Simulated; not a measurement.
All numbers below come from DFT PBE, scalar-relativistic, plane waves, PAW. All cells share a 420 eV cutoff and Γ-centred k meshes spaced about 0.3 Å⁻¹ or finer (0.25 for metals, 2π included). No spin polarisation.

Relaxed forms of Be3CdSe4:

Cell 1. Space group P-4m2 (No. 115), tetragonal, a = 3.785 Å, c = 11.166 Å. Be on a site of symmetry 2mm is surrounded by 4 Se at 2.26–2.28 Å; Be on a site of symmetry -4m2 has 4 Se at 2.27 Å; Cd is surrounded by 4 Se at 2.63 Å; Se on its first site is surrounded by 4 Be at 2.27–2.28 Å; 1 more site not described.

Cell 2. Space group Pmn2_1 (No. 31), orthorhombic, a = 7.670 Å, b = 6.605 Å, c = 6.291 Å. Be on a site of symmetry m has 4 Se at 2.23–2.28 Å; Be on a site of symmetry 1 has 4 Se at 2.24–2.31 Å; Cd is surrounded by 4 Se at 2.63–2.64 Å; Se on a site of symmetry m is surrounded by 3 Be at 2.27 Å and 1 Cd at 2.64 Å; 2 more sites not described.

Task: Order them by Kohn–Sham gap, widest first, and say which is lowest in energy.

Result: Gaps on the mesh: 2.50 eV for cell 2, 2.17 eV for cell 1. Lowest in energy is cell 2; cell 1 lies 13 meV/atom higher. The lowest form also has the widest gap. Counting Se atoms around Be and Cd (those within 1.25 times the shortest such distance or 1.15 times the sum of covalent radii): cell 1 (P-4m2, 20.0 Å³/atom) has Be 4, Cd 4; cell 2 (Pmn2_1, 19.9 Å³/atom) has Be 4, Cd 4.

Gaps are read on each cell's k mesh and can be smaller between its points; Kohn–Sham gaps at this level usually fall short of measured ones. With atoms moved at random, cell 1 and cell 2 came back. Some types were kept out of the candidates beforehand, so the set may lack a known form.

Cost: of two of the runs behind this (PBE cell relaxation; inputs of 8 to 16 atoms), the shorter took 86 s of wall time and the longer 4.7 min, on one thread of Intel Xeon 6975P-C (Granite Rapids). Launch command: `dft run input.yaml --threads 1 --pin off --max-ram 2560MiB --backend cpu --events-out ev --progress --plain --runs-dir out`. The hosts were shared, and the program was a development build.
